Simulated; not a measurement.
# Thickness series of a CoSi2/ZnS/NiSi2 junction

Wanted: T(E), the conductance and its decay constant for CoSi2/ZnS/NiSi2. The lower electrode is CoSi2 fluorite(111) turned by 180 degrees (type B), the upper one NiSi2 fluorite(111) turned by 180 degrees (type B); the barrier is ZnS wurtzite(0001) (whole bilayers). In the first transport cell, after relaxation, the nearest pair of electrode and barrier is Si–S at 2.33 Å, along the normal, at the lower face and Si–Zn at 2.47 Å, along the normal, at the upper one. All share a net of side 3.82 Å, which strains the lower electrode by +0.8 %, the upper one by -0.5 % and the barrier by -0.8 %, against typed lattice constants near PBE's. The first steps treat the bulk electrodes alone.

Program: an electronic-structure code. Level of theory: PBE DFT, plane waves, PAW files, in the first sound run; inputs show where later runs differ. Results are calculated unless marked as measured.

**1. The structure**

It takes space group R-3m (No. 166, trigonal). Conventional cell: a = 3.820 Å, b = 3.820 Å, c = 9.233 Å, α = 90.00°, β = 90.00°, γ = 120.00°. Si has 4 Co at 2.31 to 2.34 Å nearest. Co has 8 Si at 2.31 to 2.34 Å nearest. Farther neighbours are not listed.

As a file:

```cif
data_structure
_symmetry_space_group_name_H-M 'R-3m:H'
_symmetry_Int_Tables_number 166
_cell_length_a 3.8200
_cell_length_b 3.8200
_cell_length_c 9.2325
_cell_angle_alpha 90.000
_cell_angle_beta 90.000
_cell_angle_gamma 120.000
_cell_volume 116.67
loop_
_atom_site_label
_atom_site_type_symbol
_atom_site_symmetry_multiplicity
_atom_site_Wyckoff_symbol
_atom_site_fract_x
_atom_site_fract_y
_atom_site_fract_z
_atom_site_occupancy
Si1 Si 6 c 0.00000 0.00000 0.75000 1
Co1 Co 3 b 0.33333 0.66667 0.16667 1
```

**2. The strained electrode**

The electrode is held to the junction's net and relaxed along the normal; its spacing is used for the ideal lead layers.

input.yaml reads:

```yaml
crystal:
  lattice:
    - [3.82, 0.0, 0.0]
    - [-1.91, 3.3082170425, 0.0]
    - [0.0, 0.0, 9.2325113864]
  atoms:
    - { symbol: Si, position: [0.0, 0.0, 0.0] }
    - { symbol: Co, position: [0.6666666667, 0.3333333333, 0.0833333333] }
    - { symbol: Si, position: [0.3333333333, 0.6666666667, 0.1666666667] }
    - { symbol: Si, position: [0.6666666667, 0.3333333333, 0.3333333333] }
    - { symbol: Co, position: [0.3333333333, 0.6666666667, 0.4166666667] }
    - { symbol: Si, position: [0.0, 0.0, 0.5] }
    - { symbol: Si, position: [0.3333333333, 0.6666666667, 0.6666666667] }
    - { symbol: Co, position: [0.0, 0.0, 0.75] }
    - { symbol: Si, position: [0.6666666667, 0.3333333333, 0.8333333333] }
kpoints:
  mp_grid: { grid: [12, 12, 3] }
scf:
  occupations: { method: fermi_dirac, width: 0.1 }
  max_iter: 150
hamiltonian:
  xc: pbe
relax:
  f_tol: 0.01
  max_steps: 40
  cell: { fix: [a, b, angles] }
```

Run with:

```
$ dft run input.yaml --threads 8 --pin off --max-ram 24576MiB --backend cpu --events-out ev --progress --plain --runs-dir out
```

Numbers of over 12 decimals in the logs are rounded to 6 here.

What it wrote:

```text
Engine: dft, aarch64-unknown-linux-gnu
Pseudopotentials: kind: paw
Pseudopotential: Si, paw, valence charge 4, recommended cutoff 420 eV (normal), Si.paw
Pseudopotential: Co, paw, valence charge 17, recommended cutoff 420 eV (normal), Co.paw
Functional definition: PBE
  parameter kappa = 0.804
  parameter beta = 0.066725
  exchange = pbe_x(kappa = kappa, mu = beta*pi^2/3)
  correlation = pbe_c(beta = beta)
Crystal: 9 atoms, lattice volume = 116.675 Å³
Basis set: ecut = 420 eV, 2275 PW (Γ), exchange–correlation on 54×54×128 points (8 copies of the dense FFT grid, shifted against one another)
Bands: 47, of which v1, the nominal top of the filled ones, is band 38 counted from 1 (37 counted from 0)
Symmetry: 36 space group operations
Space group: R-3m (ITA 166), of the structure as read, at distance tolerance 4.9e-5 Å
k-points: 50 of 432
Non-local potential: Si, projectors of the file, l = 0: 2, l = 1: 2, l = 2: 2
Non-local potential: Co, projectors of the file, l = 0: 3, l = 1: 2, l = 2: 3, l = 3: 1
PAW form: soft (Blöchl's): semilocal exchange-correlation on the pseudo side does not see the compensation charge
PAW one-centre angular grid: Si, 110 points (default); XC on 64 Gauss nodes
PAW one-centre angular grid: Co, 590 points (default); XC on 64 Gauss nodes
Initial density: superposition of atomic densities (neutral atoms: chi_scale 0, normalization atom), corrected by the library's trained network
Initial wavefunctions: pseudopotential atomic-orbital guess
Functional: x = pbe(κ = 0.804, μ = 0.219515), c = pbe(β = 0.066725)
SCF iter   1: F=—  HF=-19197.581123 eV  |F-HF|=—  |Δ(HF+E_count)|=         —  Δρ=4.71e-3  dr2=2.74e-2  ethr=1.77e-3  ⟨swp⟩=7.2  Hψ=9854  notcnv=0  defer=9
preconditioner: auto → Kerker (q_TF=auto, 2.535 Å⁻¹)  [metal: Δε(μ)=0.011 eV  Ē_g=7.097 eV  σ=0.100 eV  W_gap=0.03  n_scr=36 (ndim 8)  ℏωp=24.6 eV  f_vac=0.003  D(μ)=2.91/eV (n_scr^D=24)]
SCF iter   2: F=—  HF=-19197.580841 eV  |F-HF|=—  |Δ(HF+E_count)|=   2.81e-4  Δρ=3.54e-3  dr2=1.69e-2  ethr=3.65e-5  ⟨swp⟩=1.9  Hψ=3374  notcnv=0  defer=9
SCF iter   3: F=—  HF=-19197.582348 eV  |F-HF|=—  |Δ(HF+E_count)|=   1.51e-3  Δρ=5.30e-3  dr2=2.16e-2  ethr=2.26e-5  ⟨swp⟩=2.0  Hψ=3295  notcnv=0  defer=11
SCF iter   4: F=—  HF=-19197.580853 eV  |F-HF|=—  |Δ(HF+E_count)|=   1.49e-3  Δρ=2.63e-3  dr2=5.55e-3  ethr=2.26e-5  ⟨swp⟩=1.0  Hψ=2298  notcnv=0  defer=10
SCF iter   5: F=—  HF=-19197.580500 eV  |F-HF|=—  |Δ(HF+E_count)|=   3.54e-4  Δρ=1.05e-3  dr2=8.96e-4  ethr=7.40e-6  ⟨swp⟩=1.0  Hψ=2298  notcnv=0  defer=10
SCF iter   6: F=—  HF=-19197.580447 eV  |F-HF|=—  |Δ(HF+E_count)|=   5.24e-5  Δρ=1.62e-4  dr2=2.35e-5  ethr=1.20e-6  ⟨swp⟩=2.0  Hψ=2670  notcnv=0  defer=9
SCF iter   7: F=—  HF=-19197.580403 eV  |F-HF|=—  |Δ(HF+E_count)|=   4.49e-5  Δρ=4.65e-5  dr2=2.00e-6  ethr=3.13e-8  ⟨swp⟩=2.1  Hψ=3370  notcnv=0  defer=9
SCF iter   8: F=—  HF=-19197.580403 eV  |F-HF|=—  |Δ(HF+E_count)|=   1.29e-9  Δρ=1.13e-5  dr2=1.04e-7  ethr=2.66e-9  ⟨swp⟩=2.2  Hψ=3347  notcnv=0  defer=9
SCF iter   9: F=-19197.580403 eV  HF=-19197.580403 eV  |F-HF|=2.23e-8  |Δ(HF+E_count)|=   7.44e-9  Δρ=5.71e-6  dr2=2.58e-8  ethr=1.33e-10  ⟨swp⟩=3.8  Hψ=6793  notcnv=0
SCF 1 converged in 9 iterations: F = -19197.580403 eV  dr2 = 2.58e-8
  greatest PAW one-centre occupation: 1.000 electrons in one spin orbital (limit 2), on the Co atom at site 7 (counted from 0), in its partial waves of l = 0
relax step   1: F+E_penalty+E_count = -19197.58040252 eV  Δ(F+E_penalty+E_count) = +0.000e0 eV  max|allowed force component| = 1.431e-1 eV/Å  Δτ_max = 0.0000 Å  P = -1.713 GPa  Ω = 116.675 Å³  fix = [a, b, alpha, beta, gamma]  reactions: a -2.986, b -2.986 GPa  (9 SCF iters, dr2 threshold 1.00e-7 eV, accepted)
Crystal: 9 atoms, lattice volume = 116.650 Å³
Initial density: handed on by an earlier stage of this run
Initial wavefunctions: those handed on with the density
iter 1 solved again at ethr=2.47e-7 eV; its pass at ethr=3.10e-3 eV (dr2=1.85e-4 eV) is discarded
SCF iter   1: F=—  HF=-19197.583794 eV  |F-HF|=—  |Δ(HF+E_count)|=         —  Δρ=4.05e-4  dr2=2.06e-4  ethr=2.47e-7  ⟨swp⟩=2.5  Hψ=9893  notcnv=0
preconditioner: auto → Kerker (q_TF=auto, 2.535 Å⁻¹)  [metal: Δε(μ)=0.003 eV  Ē_g=7.105 eV  σ=0.100 eV  W_gap=0.01  n_scr=36 (ndim 8)  ℏωp=24.6 eV  f_vac=0.000  D(μ)=2.88/eV (n_scr^D=24)]
SCF iter   2: F=—  HF=-19197.583712 eV  |F-HF|=—  |Δ(HF+E_count)|=   8.17e-5  Δρ=2.42e-4  dr2=7.80e-5  ethr=2.47e-7  ⟨swp⟩=1.0  Hψ=2351  notcnv=0
iter 3 did not close the SCF: its close was put off for the readings that it lacked (scf_convergence_deferred on its scf_iter line)
SCF iter   3: F=-19197.583688 eV  HF=-19197.583689 eV  |F-HF|=5.52e-7  |Δ(HF+E_count)|=   2.30e-5  Δρ=3.00e-5  dr2=8.56e-7  ethr=1.04e-7  ⟨swp⟩=2.0  Hψ=3487  notcnv=0
iter 4 did not close the SCF: its close was put off for the readings that it lacked (scf_convergence_deferred on its scf_iter line)
SCF iter   4: F=-19197.583689 eV  HF=-19197.583689 eV  |F-HF|=3.88e-8  |Δ(HF+E_count)|=   2.05e-7  Δρ=9.94e-6  dr2=7.52e-8  ethr=1.14e-9  ⟨swp⟩=2.0  Hψ=3590  notcnv=0
iter 5 did not close the SCF: its close was put off for the readings that it lacked (scf_convergence_deferred on its scf_iter line)
SCF iter   5: F=-19197.583689 eV  HF=-19197.583689 eV  |F-HF|=1.83e-9  |Δ(HF+E_count)|=  6.00e-10  Δρ=3.05e-6  dr2=5.51e-9  ethr=1.00e-10  ⟨swp⟩=2.2  Hψ=3272  notcnv=0
SCF iter   6: F=-19197.583689 eV  HF=-19197.583689 eV  |F-HF|=2.04e-10  |Δ(HF+E_count)|=  6.55e-11  Δρ=6.69e-7  dr2=5.48e-10  ethr=7.35e-12  ⟨swp⟩=1.0  Hψ=5677  notcnv=0
SCF 2 converged in 6 iterations: F = -19197.583689 eV  dr2 = 5.48e-10
relax step   2: F+E_penalty+E_count = -19197.58368873 eV  Δ(F+E_penalty+E_count) = -3.286e-3 eV  max|allowed force component| = 8.981e-2 eV/Å  Δτ_max = 0.0048 Å  P = -1.693 GPa  Ω = 116.650 Å³  energy of the carried Pulay correction = +1.068e-5 eV  fix = [a, b, alpha, beta, gamma]  reactions: a -2.793, b -2.793 GPa  (6 SCF iters, dr2 threshold 9.00e-7 eV, accepted)
Crystal: 9 atoms, lattice volume = 116.588 Å³
iter 1 solved again at ethr=6.80e-7 eV; its pass at ethr=3.10e-3 eV (dr2=5.10e-4 eV) is discarded
SCF iter   1: F=—  HF=-19197.586064 eV  |F-HF|=—  |Δ(HF+E_count)|=         —  Δρ=6.83e-4  dr2=5.66e-4  ethr=6.80e-7  ⟨swp⟩=2.5  Hψ=10063  notcnv=0
preconditioner: auto → Kerker (q_TF=auto, 2.535 Å⁻¹)  [metal: Δε(μ)=0.012 eV  Ē_g=7.106 eV  σ=0.100 eV  W_gap=0.03  n_scr=36 (ndim 8)  ℏωp=24.6 eV  f_vac=0.000  D(μ)=2.86/eV (n_scr^D=24)]
SCF iter   2: F=—  HF=-19197.585917 eV  |F-HF|=—  |Δ(HF+E_count)|=   1.47e-4  Δρ=4.08e-4  dr2=2.16e-4  ethr=6.80e-7  ⟨swp⟩=1.0  Hψ=2350  notcnv=0
SCF iter   3: F=—  HF=-19197.585855 eV  |F-HF|=—  |Δ(HF+E_count)|=   6.19e-5  Δρ=4.66e-5  dr2=2.14e-6  ethr=2.88e-7  ⟨swp⟩=2.0  Hψ=3485  notcnv=0
iter 4 did not close the SCF: its close was put off for the readings that it lacked (scf_convergence_deferred on its scf_iter line)
SCF iter   4: F=-19197.585854 eV  HF=-19197.585854 eV  |F-HF|=7.59e-8  |Δ(HF+E_count)|=   5.32e-7  Δρ=1.48e-5  dr2=1.79e-7  ethr=2.85e-9  ⟨swp⟩=2.0  Hψ=3587  notcnv=0
iter 5 did not close the SCF: its close was put off for the readings that it lacked (scf_convergence_deferred on its scf_iter line)
SCF iter   5: F=-19197.585854 eV  HF=-19197.585854 eV  |F-HF|=1.11e-8  |Δ(HF+E_count)|=   1.20e-8  Δρ=6.25e-6  dr2=2.74e-8  ethr=2.38e-10  ⟨swp⟩=2.3  Hψ=3369  notcnv=0
SCF iter   6: F=-19197.585854 eV  HF=-19197.585854 eV  |F-HF|=1.18e-9  |Δ(HF+E_count)|=   1.04e-9  Δρ=1.31e-6  dr2=2.79e-9  ethr=3.66e-11  ⟨swp⟩=2.0  Hψ=6920  notcnv=0
SCF 3 converged in 6 iterations: F = -19197.585854 eV  dr2 = 2.79e-9
relax step   3: F+E_penalty+E_count = -19197.58585434 eV  Δ(F+E_penalty+E_count) = -2.166e-3 eV  max|allowed force component| = 5.158e-4 eV/Å  Δτ_max = 0.0083 Å  P = -1.613 GPa  Ω = 116.588 Å³  energy of the carried Pulay correction = +3.763e-5 eV  fix = [a, b, alpha, beta, gamma]  reactions: a -2.441, b -2.441 GPa  (6 SCF iters, dr2 threshold 6.45e-7 eV, accepted)
Initial wavefunctions: pseudopotential atomic-orbital guess (no wavefunctions were taken with the density)
iter 1 solved again at ethr=4.38e-6 eV; its pass at ethr=3.10e-3 eV (dr2=3.28e-3 eV) is discarded
SCF iter   1: F=—  HF=-19197.585862 eV  |F-HF|=—  |Δ(HF+E_count)|=         —  Δρ=4.53e-6  dr2=5.46e-9  ethr=4.38e-6  ⟨swp⟩=2.9  Hψ=14678  notcnv=0
eigensolver tolerance schedule: the retry pair's looser diagonalisation over-reported the residual by 601599.69 of it (diagonalisation noise at an unbounded share of the residual, at the tolerance the schedule requests for it); recorded, not acted on — ethr = c·dr2/N_el stays at c = 1.0e-1
preconditioner: auto → Kerker (q_TF=auto, 2.535 Å⁻¹)  [metal: Δε(μ)=0.010 eV  Ē_g=7.106 eV  σ=0.100 eV  W_gap=0.03  n_scr=36 (ndim 8)  ℏωp=24.6 eV  f_vac=0.000  D(μ)=2.86/eV (n_scr^D=24)]
SCF iter   2: F=—  HF=-19197.585822 eV  |F-HF|=—  |Δ(HF+E_count)|=   4.02e-5  Δρ=1.40e-6  dr2=2.34e-9  ethr=7.28e-12  ⟨swp⟩=4.0  Hψ=6951  notcnv=0
SCF iter   3: F=—  HF=-19197.585822 eV  |F-HF|=—  |Δ(HF+E_count)|=  5.49e-10  Δρ=9.73e-7  dr2=1.40e-9  ethr=3.12e-12  ⟨swp⟩=1.0  Hψ=2350  notcnv=0
SCF iter   4: F=—  HF=-19197.585822 eV  |F-HF|=—  |Δ(HF+E_count)|=  5.31e-10  Δρ=4.98e-7  dr2=2.17e-10  ethr=1.87e-12  ⟨swp⟩=2.0  Hψ=2998  notcnv=0
iter 5 did not close the SCF: its close was put off for the readings that it lacked (scf_convergence_deferred on its scf_iter line)
SCF iter   5: F=-19197.585822 eV  HF=-19197.585822 eV  |F-HF|=1.09e-11  |Δ(HF+E_count)|=  5.82e-11  Δρ=2.54e-7  dr2=5.72e-11  ethr=1.00e-12  ⟨swp⟩=1.0  Hψ=2350  notcnv=0
iter 6 did not close the SCF: its close was put off for the readings that it lacked (scf_convergence_deferred on its scf_iter line)
SCF iter   6: F=-19197.585822 eV  HF=-19197.585822 eV  |F-HF|=0.00e0  |Δ(HF+E_count)|=  1.46e-11  Δρ=1.43e-7  dr2=1.08e-11  ethr=1.00e-12  ⟨swp⟩=1.0  Hψ=2350  notcnv=0
iter 7 did not close the SCF: its close was put off for the readings that it lacked (scf_convergence_deferred on its scf_iter line)
SCF iter   7: F=-19197.585822 eV  HF=-19197.585822 eV  |F-HF|=0.00e0  |Δ(HF+E_count)|=    0.00e0  Δρ=6.00e-8  dr2=2.01e-12  ethr=1.00e-12  ⟨swp⟩=1.0  Hψ=2350  notcnv=0
iter 8 did not close the SCF: its close was put off for the readings that it lacked (scf_convergence_deferred on its scf_iter line)
SCF iter   8: F=-19197.585822 eV  HF=-19197.585822 eV  |F-HF|=0.00e0  |Δ(HF+E_count)|=  7.28e-12  Δρ=1.44e-8  dr2=1.33e-13  ethr=1.00e-12  ⟨swp⟩=1.0  Hψ=2350  notcnv=0
SCF iter   9: F=-19197.585822 eV  HF=-19197.585822 eV  |F-HF|=3.64e-12  |Δ(HF+E_count)|=  3.64e-12  Δρ=1.31e-9  dr2=1.26e-15  ethr=1.00e-12  ⟨swp⟩=1.1  Hψ=4907  notcnv=0
SCF 4 converged in 9 iterations: F = -19197.585822 eV  dr2 = 1.26e-15
relax step   4: F+E_penalty+E_count = -19197.58582162 eV  Δ(F+E_penalty+E_count) = +3.272e-5 eV  max|allowed force component| = 5.174e-4 eV/Å  Δτ_max = 0.0000 Å  P = -1.614 GPa  Ω = 116.588 Å³  fix = [a, b, alpha, beta, gamma]  reactions: a -2.441, b -2.441 GPa  stress off target by 4.21e-2 GPa on what of the cell is left free  SCF on the basis re-selected at this cell (its energy is not comparable with the rows above)  (9 SCF iters)
basis re-selected at this cell: Δ(F+E_penalty+E_count) = +3.272e-5 eV, ΔP = -0.001 GPa vs the last step (what re-selecting the basis moved, of the pressure what is left beyond the Pulay correction that the steps carried, after the strain that the cell walked since its last selection, with what the two solves' SCF thresholds leave and, on support functions, any second-order correction that the steps lacked; it is no m [...]
SCF converged after 9 iterations
Free energy (F): -19197.585822 eV
Harris-Foulkes:  -19197.585822 eV  (|F-HF|=3.64e-12)
Internal energy: -19197.487353 eV  (E = F + TS)
E sigma→0 (E₀):  -19197.536587 eV
Entropy (-TS):   -0.098469 eV (-10.941 meV/atom)
Fermi energy:    12.687679 eV
--- Per-component energies (eV) ---
  E_band       = -864.123774
  E_kinetic    = 1639.680717
  E_local      = -12328.171705  (includes V_loc(G=0)·N_el)
  E_nonlocal   = 1503.368703
  E_hartree    = 5361.282034
  E_xc         = -821.219405
  E_vxc        = -914.324401  (∫ρ·V_xc dr)
  E_paw        = -7623.914455  (= ΣΔE_a)
  E_vpaw       = -1487.241474  (= ΣTr[D̂ρ^β])
  E_aug_tail   = 0.000317  (compensation charges beyond the density's cutoff)
  E_ewald      = -6928.513559
  E_smearing   = -0.098469  (= −TS)
  E_closure    = -0.000000  (closes the sum)
  Σ components = -19197.585822   (vs F -19197.585822, Δ=0.00e0)
--- Forces (eV/Å), atoms counted from 1 ---
  atom   1  Si    -0.00000000     0.00000000     0.00051741
  atom   2  Co     0.00000000     0.00000000    -0.00000000
  atom   3  Si    -0.00000000    -0.00000000    -0.00051741
  atom   4  Si    -0.00000000     0.00000000     0.00051741
  atom   5  Co     0.00000000    -0.00000000     0.00000000
  atom   6  Si    -0.00000000    -0.00000000    -0.00051741
  atom   7  Si     0.00000000     0.00000000     0.00051741
  atom   8  Co     0.00000000     0.00000000     0.00000000
  atom   9  Si     0.00000000    -0.00000000    -0.00051741
  max |Σ_I F_I| component: 6.17e-17 eV/Å
--- Stress (GPa, compression-positive) ---
       -2.441336      -0.000000      -0.000000
       -0.000000      -2.441336       0.000000
        0.000000       0.000000       0.042084
  P = ⅓ Tr σ = -1.6135 GPa (-16.135 kbar)
--- Relaxed structure (3 steps of the walk, 3 accepted, 1 SCFs on fresh bases) ---
  F+E_penalty+E_count = -19197.58582162 eV   max|allowed force component| = 5.174e-4 eV/Å   (the final SCF, on the basis selected at the relaxed cell)
  cell:  # Å, volume = 116.5877 Å³
    - [3.820000, 0, 0]
    - [-1.910000, 3.308217, 0]
    - [0, 0, 9.225617]
  atoms:
    - { symbol: Si, position: [4.406503843660459e-19, 0, 0.00142219] }
    - { symbol: Co, position: [0.666667, 0.333333, 0.083333] }
    - { symbol: Si, position: [0.333333, 0.666667, 0.165244] }
    - { symbol: Si, position: [0.666667, 0.333333, 0.334756] }
    - { symbol: Co, position: [0.333333, 0.666667, 0.416667] }
    - { symbol: Si, position: [-4.406503843660459e-19, 0, 0.498578] }
    - { symbol: Si, position: [0.333333, 0.666667, 0.668089] }
    - { symbol: Co, position: [0, 0, 0.75] }
    - { symbol: Si, position: [0.666667, 0.333333, 0.831911] }
```

The job ended after 9.8 s (8 threads of Arm Neoverse V1, shared host; peak memory 0.73 GiB; 73 s of CPU time).

This run has no spin polarisation, although Co can carry a moment.

The steps of the relaxation:

```
step  energy less that of the first step (eV)  largest force component (eV/Å)  pressure (GPa)  volume (Å³)
   1                                   0.0000                          0.1431           -1.71       116.67
   2                                  -0.0033                          0.0898           -1.69       116.65
   3                                  -0.0055                          0.0005           -1.61       116.59
  4*                                  -0.0054                          0.0005           -1.61       116.59
```

Relaxation steps marked * repeat the geometry before them on a plane-wave basis chosen anew for their cell, so energy and pressure can jump there.

Forces are held to the 36 operations that the run works with; a distortion that breaks them can't arise in this run.

```
conventional cell, symmetrised  before  after  change
                         a (Å)   3.820  3.820  +0.0 %
                         b (Å)   3.820  3.820  +0.0 %
                         c (Å)   9.233  9.226  -0.1 %
              volume (Å³/atom)   12.96  12.95  -0.1 %
```

The atoms that moved most (Å, as changes of fractional coordinates times the final cell):

```
atom     dx     dy      dz  length
 Si4  0.000  0.000   0.013   0.013
 Si3  0.000  0.000  -0.013   0.013
 Si1  0.000  0.000   0.013   0.013
 Si6  0.000  0.000  -0.013   0.013
 Si7  0.000  0.000   0.013   0.013
 Si9  0.000  0.000  -0.013   0.013
```

Numbers from this step:

- free energy: -19197.5858 eV
- Fermi energy: 12.69 eV
- pressure: -1.614 GPa

The relaxation ends with a largest force component of 5.2e-4 eV/Å.

(Part 1 of 5 ends here.)

[Logs are printed without paths, hosts, clocks, repeated set-up lines and the standing remarks that a program may print on its own settings, such as how far it seeks lower states.]

[Hosts, paths, dates, database ids (printed as entryN), source tags and the programs' standing remarks are cut or masked in the printed files.]
